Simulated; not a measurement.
# Y2Sc4O9 (B-type sites, C2/m) by several functionals

All numbers come from an electronic-structure code. Note: simulated data, non-magnetic, for a generated structure that need not be the stable one.

A 15-atom cell of Y2Sc4O9 built on the B-type structure (relaxed group C2/m), relaxed with r2SCAN. Space group C2/m (No. 12), monoclinic; a = 13.666 Å, b = 3.278 Å, c = 8.176 Å, β = 101.6° in the conventional setting, 11.96 Å³ an atom. Around Y lie 7 O at 2.21–2.43 Å; around Sc lie 6 O at 2.07–2.27 Å; around Sc lie 7 O at 2.09–2.63 Å; around O lie 3 Sc at 2.07–2.30 Å and 2 Y at 2.38 Å; around O lie 4 Sc at 2.08–2.13 Å; around O lie 1 Sc at 2.09 Å and 3 Y at 2.21–2.43 Å; around O lie 2 Sc at 2.07 Å and 2 Y at 2.26–2.37 Å; around O lie 6 Sc at 2.27–2.63 Å.

Gaps on the r2SCAN cell, each the least over its mesh and the special points:

| level | k mesh | gap (eV) | kind | edges | least direct gap (eV) |
| --- | --- | --- | --- | --- | --- |
| PBE | 8×8×4 | 3.50 | indirect | Γ → Y₂ | 3.70 |
| PBE+SOC | 8×8×4 | 3.50 | indirect | Γ → Y₂ | 3.70 |
| r2SCAN | 8×8×4 | 4.00 | indirect | Γ → Y₂ | 4.20 |
| HSE06 | 4×4×2 | 5.13 | indirect | Γ → Y₂ | 5.39 |
| PBE0 | 4×4×2 | 5.89 | indirect | Γ → Y₂ | 6.14 |

PBE: smearing of 0.02 eV; the others have fixed occupations.
Wave cutoffs: 420 eV, 500 eV (r2SCAN).

With HSE06 the valence top lies at Γ and the conduction bottom at Y₂, 5.13 eV higher; the smallest vertical gap, at Γ, is 5.39 eV. Spin-orbit coupling changes the PBE gap by 0.00 eV, to 3.50 eV.

r2SCAN covers 31 % of the step from PBE to HSE06. Spin-orbit coupling moves the least or the direct gap by up to 0.01 eV, so it can be left out where a tenth of an eV counts. All these functionals give a gap of the same kind, indirect.

r2SCAN (ground state on 6×6×4): The electronic dielectric tensor ε∞ is a tensor with principal values 4.23, 4.46, 4.51. Born charges, averaged over directions: Y +3.77, Sc +3.72 to +3.85, O -2.54 to -2.50 e. The program notes that the ground state's band table doesn't vouch for all the bands that the response reads.

Only the levels marked +SOC include spin-orbit coupling.

The meshes of the hybrids are coarse, so their gaps aren't converged to the digits shown.

Cost: 8 timed runs behind this (inputs of 15 atoms) took 6.2 s to 2.6 min of wall time each (median 39 s), on one NVIDIA H100 GPU, with 2 threads of AMD EPYC 7R13 (Zen 3). Among them: PBE band structure, 6.2 s; r2SCAN single point, 6.5 s; r2SCAN relaxation, 30 s; PBE relaxation, 48 s; PBE0 single point, 75 s; HSE06 single point, 79 s. The times give a sense of scale, and aren't a controlled comparison. The hosts were shared, and the program was a development build.
